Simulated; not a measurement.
# ZnBiO: relaxation step by step

The cell of ZnBiO is invented: random cell by space group and Wyckoff sites (P4/mmm, No. 123). Its size is a rough estimate.

```cif
data_structure
_symmetry_space_group_name_H-M 'P 1'
_symmetry_Int_Tables_number 1
_cell_length_a 3.1785
_cell_length_b 3.1785
_cell_length_c 6.1932
_cell_angle_alpha 90.000
_cell_angle_beta 90.000
_cell_angle_gamma 90.000
_cell_volume 62.57
loop_
_atom_site_label
_atom_site_type_symbol
_atom_site_fract_x
_atom_site_fract_y
_atom_site_fract_z
_atom_site_occupancy
Zn1 Zn 0.00000 0.00000 0.00000 1
Bi1 Bi 0.50000 0.50000 0.00000 1
O1 O 0.00000 0.00000 0.50000 1
```

Theory: DFT PBE, scalar-relativistic, plane waves, PAW. Cutoff 420 eV, Gaussian smearing, Γ-centred meshes. Cell and atoms relax first on a coarse mesh and then on a finer one. In between, the cell is made exact in the group found at 0.06 Å. In metals the finer mesh still leaves noise of several meV/atom or more. The steps can't lower the symmetry of their start. No spin polarisation.

Steps on the 6×6×4 mesh (3 atoms, 20 steps). The free energy counts from the last step; some steps are skipped; the plane-wave basis is renewed at times, which shifts energy and pressure.

| step | ΔF (meV/atom) | V (Å³/atom) | P (GPa) |
| --- | --- | --- | --- |
| 1 | 3057.5 | 20.86 | 45.42 |
| 2 | 2256.7 | 22.63 | 25.34 |
| 4 | 1335.0 | 23.78 | 4.73 |
| 5 | 1077.5 | 23.32 | 0.46 |
| 7 | 629.5 | 21.50 | -2.73 |
| 8 | 443.2 | 20.40 | -2.04 |
| 10 | 212.2 | 18.31 | 3.38 |
| 11 | 209.0 | 18.44 | 2.33 |
| 13 | 82.8 | 18.77 | 6.65 |
| 14 | 33.0 | 19.53 | 4.49 |
| 16 | 10.4 | 21.05 | 0.37 |
| 17 | 10.1 | 21.09 | 0.01 |
| 19 | 0.5 | 21.38 | 0.04 |
| 20 | 0.0 | 21.38 | 0.05 |

The relaxed structure, after a last relaxation on the converged mesh:

```cif
data_structure
_symmetry_space_group_name_H-M 'P 1'
_symmetry_Int_Tables_number 1
_cell_length_a 4.2694
_cell_length_b 4.2694
_cell_length_c 3.5885
_cell_angle_alpha 90.000
_cell_angle_beta 90.000
_cell_angle_gamma 90.000
_cell_volume 65.41
loop_
_atom_site_label
_atom_site_type_symbol
_atom_site_fract_x
_atom_site_fract_y
_atom_site_fract_z
_atom_site_occupancy
Zn1 Zn 0.00000 0.00000 0.00000 1
Bi1 Bi 0.50000 0.50000 0.00000 1
O1 O 0.00000 0.00000 0.50000 1
```

The symmetry stays P4/mmm (No. 123). The volume per atom grows by 4.5 %, from 20.9 to 21.8 Å³. The shortest distance goes from 2.25 Å (Zn–Bi) to 1.79 Å (Zn–O). The ratio c/a of the conventional cell changes by a factor of 0.43. The energy falls by about 3.1 eV/atom (the start's value is from the coarse mesh). Around Zn lie 2 O at 1.79 Å and 4 Bi at 3.02 Å; Bi has 4 Zn at 3.02 Å, 8 O at 3.51 Å and 2 Bi at 3.59 Å; around O lie 2 Zn at 1.79 Å and 8 Bi at 3.51 Å.

```
Volume per atom                             : 21.80 Å³
Density                                     : 7.37 g/cm³
Energy over the elements                    : −0.14 eV/atom
Gap on the 12×12×14 mesh of the 3-atom cell : 0 eV (a metal)
```

Energies over the elements count from the elements' standard structures at the same level (O₂ as a molecule), with no fitted energy shifts.

The last run used Gaussian smearing of 0.10 eV. Spin–orbit coupling, which can matter for Bi, is left out. An odd number of electrons in the primitive cell allows no gap without spin; a larger cell or a magnetic state could open one. The cell is a metal run without spin; a magnetic state may lie lower. Symmetry constrained the relaxation, so the result can be a saddle point. In all, the 4 runs took 2.1 min on 1 thread of Intel(R) Xeon(R) CPU @ 2.60GHz (Ice Lake) (shared host). Another cell of ZnBiO relaxed alike, in P6_3/mmc, lies 0.49 eV/atom lower, so this cell isn't the stable form at this level.
